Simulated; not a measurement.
## Mn started in the widest void in zincblende SiC, 65 atoms, charge −1

Level of theory: DFT, PBEsol, PAW, plane waves.

Command:

```sh
dft run in.yaml --threads 8 --pin off --max-ram 118750MiB --runs-dir r --events-out ev --progress --plain --backend cuda --devices 0, --max-vram 170GiB
```

The input less its lattice and atoms:

```yaml
crystal:
  symmetry: { detect: false }
kpoints:
  mp_grid: { grid: [1, 1, 1], shift: [0.25, 0.25, 0.25] }
hamiltonian:
  xc: pbesol
total_charge: -1
scf:
  occupations: { method: fermi_dirac, width: 0.01 }
relax:
  f_tol: 0.03
  max_steps: 80
  escape_saddle: false
  adjacent_minimum: "off"
output:
  forces: true
  eigenvalues: true
  populations: true
  charged_corrections: { epsilon: 9.7 }
```

Start:

```
Si C Mn
1.0
     8.71371    0.00000    0.00000
     0.00000    8.71371    0.00000
     0.00000    0.00000    8.71371
Si C Mn
32 32 1
Direct
  0.99939 0.99975 0.00424
  0.00105 0.99963 0.50322
  0.99963 0.50075 0.00107
  0.00139 0.50090 0.49981
  0.49873 0.99922 0.99884
  0.50087 0.99969 0.49891
  0.50283 0.50297 0.99734
  0.50220 0.50151 0.49861
  0.25345 0.25009 0.99941
  0.25042 0.24429 0.49678
  0.24825 0.74971 0.99828
  0.25026 0.74838 0.49952
  0.75093 0.25028 0.00148
  0.74650 0.25066 0.49703
  0.74974 0.75030 0.00207
  0.75137 0.74652 0.49656
  0.24901 0.00364 0.24959
  0.25158 0.00176 0.75008
  0.24851 0.50479 0.24888
  0.24827 0.49722 0.74892
  0.74942 0.99880 0.24778
  0.75229 0.00017 0.75034
  0.74751 0.49910 0.25322
  0.75455 0.50122 0.74745
  0.99960 0.25069 0.24879
  0.00008 0.24870 0.75133
  0.99898 0.75104 0.24764
  0.99739 0.74965 0.75311
  0.50322 0.25079 0.25127
  0.50617 0.25085 0.74920
  0.50327 0.74457 0.24945
  0.49880 0.74616 0.74809
  0.12447 0.12547 0.12348
  0.12625 0.12629 0.62223
  0.12614 0.62018 0.12181
  0.12211 0.62580 0.62442
  0.62748 0.12500 0.12416
  0.62243 0.12851 0.62784
  0.62382 0.62543 0.12972
  0.62711 0.62826 0.62898
  0.37254 0.37675 0.12622
  0.37771 0.37193 0.62525
  0.37713 0.87272 0.12992
  0.37449 0.87622 0.62497
  0.87972 0.37974 0.12570
  0.87470 0.37804 0.62927
  0.87315 0.87375 0.12452
  0.87690 0.87318 0.62198
  0.37299 0.12287 0.37481
  0.37832 0.12208 0.87358
  0.37664 0.62290 0.37279
  0.37548 0.62308 0.87543
  0.87227 0.12246 0.37158
  0.87904 0.12410 0.87436
  0.87711 0.62595 0.37781
  0.87775 0.62693 0.87959
  0.12726 0.37235 0.37356
  0.12341 0.37377 0.87497
  0.12498 0.88029 0.37694
  0.12296 0.87581 0.86935
  0.62567 0.37130 0.37157
  0.62352 0.37186 0.87761
  0.61978 0.87261 0.37417
  0.62654 0.87407 0.87438
  0.50030 0.50320 0.74582
```

Steps:

```json
{"step": "start", "energy less the first (eV)": "0.000", "largest force component (eV/Å)": "3.984"}
{"step": "1", "energy less the first (eV)": "-1.752", "largest force component (eV/Å)": "1.934"}
{"step": "2", "energy less the first (eV)": "-2.127", "largest force component (eV/Å)": "1.238"}
{"step": "3", "energy less the first (eV)": "-2.490", "largest force component (eV/Å)": "0.262"}
{"step": "4", "energy less the first (eV)": "-2.508", "largest force component (eV/Å)": "0.178"}
{"step": "5", "energy less the first (eV)": "-2.522", "largest force component (eV/Å)": "0.328"}
{"step": "6", "energy less the first (eV)": "-2.534", "largest force component (eV/Å)": "0.260"}
{"step": "7", "energy less the first (eV)": "-2.534", "largest force component (eV/Å)": "0.308"}
{"step": "8", "energy less the first (eV)": "-2.546", "largest force component (eV/Å)": "0.086"}
{"step": "9", "energy less the first (eV)": "-2.546", "largest force component (eV/Å)": "0.086"}
{"step": "10", "energy less the first (eV)": "-2.547", "largest force component (eV/Å)": "0.035"}
{"step": "11", "energy less the first (eV)": "-2.548", "largest force component (eV/Å)": "0.026"}
```

A structure on the way, about -2.13 eV from the start:

```
Si C Mn
1.0
     8.71371    0.00000    0.00000
     0.00000    8.71371    0.00000
     0.00000    0.00000    8.71371
Si C Mn
32 32 1
Direct
  0.00009 0.99930 0.00037
  0.00130 0.00107 0.49934
  0.99824 0.50057 0.00178
  0.99890 0.50022 0.49861
  0.50074 0.99625 0.00187
  0.50051 0.99704 0.49826
  0.49906 0.50060 0.00430
  0.51500 0.51659 0.48244
  0.24969 0.24865 0.00002
  0.24828 0.24667 0.49892
  0.24930 0.75320 0.00286
  0.24993 0.74969 0.49950
  0.75262 0.24909 0.00125
  0.75044 0.24914 0.49929
  0.74887 0.74864 0.99824
  0.75502 0.75512 0.49785
  0.25020 0.00045 0.25062
  0.24903 0.99659 0.75030
  0.24898 0.49973 0.24848
  0.23161 0.51203 0.76038
  0.75135 0.00015 0.24879
  0.75248 0.99689 0.75023
  0.75250 0.50072 0.24740
  0.75330 0.50190 0.74681
  0.00101 0.24987 0.25035
  0.99853 0.24844 0.75031
  0.00052 0.75132 0.24939
  0.99809 0.75188 0.75035
  0.50050 0.24873 0.24772
  0.50867 0.22774 0.75800
  0.50100 0.75223 0.24763
  0.49979 0.74993 0.74813
  0.12500 0.12469 0.12595
  0.12521 0.12416 0.62621
  0.12370 0.62603 0.12582
  0.12045 0.62861 0.62293
  0.62624 0.12368 0.12498
  0.62964 0.11915 0.62213
  0.62609 0.62582 0.12553
  0.63923 0.63676 0.61509
  0.37415 0.37415 0.12453
  0.37091 0.36510 0.62971
  0.37459 0.87652 0.12727
  0.37512 0.87351 0.62393
  0.87676 0.37419 0.12643
  0.87516 0.37396 0.62365
  0.87486 0.87440 0.12414
  0.87835 0.87758 0.62426
  0.37653 0.12467 0.37494
  0.37322 0.11859 0.87911
  0.37394 0.62839 0.37061
  0.36655 0.63459 0.88535
  0.87638 0.12527 0.37432
  0.87592 0.12314 0.87603
  0.87652 0.62621 0.37281
  0.87545 0.62514 0.87526
  0.12564 0.37547 0.37516
  0.12091 0.37341 0.87851
  0.12546 0.87598 0.37498
  0.12346 0.87499 0.87645
  0.62807 0.37420 0.37114
  0.63211 0.36729 0.88360
  0.62713 0.87595 0.37233
  0.62516 0.87362 0.87425
  0.49234 0.49103 0.73987
```

End:

```xyz
65
Lattice="8.7137 0.0000 0.0000 0.0000 8.7137 0.0000 0.0000 0.0000 8.7137" Properties=species:S:1:pos:R:3 pbc="T T T"
Si    0.0008    8.7089    0.0002
Si    0.0065    0.0011    4.3516
Si    8.7051    4.3556    0.0134
Si    0.0025    4.3560    4.3418
Si    4.3610    8.6997    0.0143
Si    4.3612    8.7117    4.3428
Si    4.3625    4.3557    0.0788
Si    4.4793    4.4746    4.2338
Si    2.1768    2.1718    8.7050
Si    2.1488    2.1444    4.3598
Si    2.1797    6.5413    0.0080
Si    2.1861    6.5262    4.3578
Si    6.5457    2.1729    0.0083
Si    6.5317    2.1806    4.3586
Si    6.5349    6.5298    8.7048
Si    6.5703    6.5658    4.3445
Si    2.1796    0.0027    2.1740
Si    2.1681    8.7044    6.5396
Si    2.1699    4.3520    2.1634
Si    2.0630    4.3896    6.5444
Si    6.5449    0.0026    2.1715
Si    6.5537    8.7034    6.5322
Si    6.5568    4.3596    2.1657
Si    6.5918    4.3410    6.5170
Si    0.0074    2.1748    2.1736
Si    8.7091    2.1629    6.5392
Si    0.0079    6.5393    2.1707
Si    8.7089    6.5480    6.5317
Si    4.3570    2.1641    2.1641
Si    4.3938    2.0568    6.5455
Si    4.3648    6.5528    2.1654
Si    4.3468    6.5871    6.5152
C     1.0917    1.0870    1.0881
C     1.0797    1.0748    5.4572
C     1.0865    5.4504    1.0909
C     1.0625    5.4711    5.4275
C     5.4556    1.0805    1.0926
C     5.4769    1.0570    5.4288
C     5.4665    5.4618    1.1049
C     5.5449    5.5399    5.4073
C     3.2573    3.2518    1.0942
C     3.1408    3.1304    5.5418
C     3.2663    7.6319    1.0999
C     3.2587    7.6395    5.4318
C     7.6363    3.2613    1.0994
C     7.6444    3.2542    5.4317
C     7.6277    7.6226    1.0865
C     7.6474    7.6421    5.4393
C     3.2712    1.0930    3.2637
C     3.2643    1.0516    7.6481
C     3.2654    5.4582    3.2351
C     3.2447    5.4844    7.7084
C     7.6342    1.0939    3.2658
C     7.6303    1.0802    7.6322
C     7.6406    5.4526    3.2562
C     7.6329    5.4495    7.6261
C     1.0978    3.2664    3.2628
C     1.0574    3.2592    7.6462
C     1.0988    7.6288    3.2654
C     1.0859    7.6244    7.6319
C     5.4628    3.2597    3.2356
C     5.4903    3.2379    7.7083
C     5.4573    7.6362    3.2566
C     5.4543    7.6277    7.6260
Mn    4.2992    4.2956    6.4070
```

Self-consistency was reached.

Time: 10 s of wall time on one NVIDIA GB200 with 8 processor threads, on a host shared with other runs; peak host memory 1.7 GiB.

Problem. How much energy did the relaxation gain, and which atom moved most?

Solution. 2.55 eV in 11 steps, from a start with small random displacements (neighbours that lie too close to an added atom are first pushed off); atom 42 (C) moved 0.21 Å, the median atom 0.04 Å (drift of the whole cell removed).

The run had no spin, and a state with a moment may lie lower. The one k point has no symmetry partners, which can distort the end along one axis.
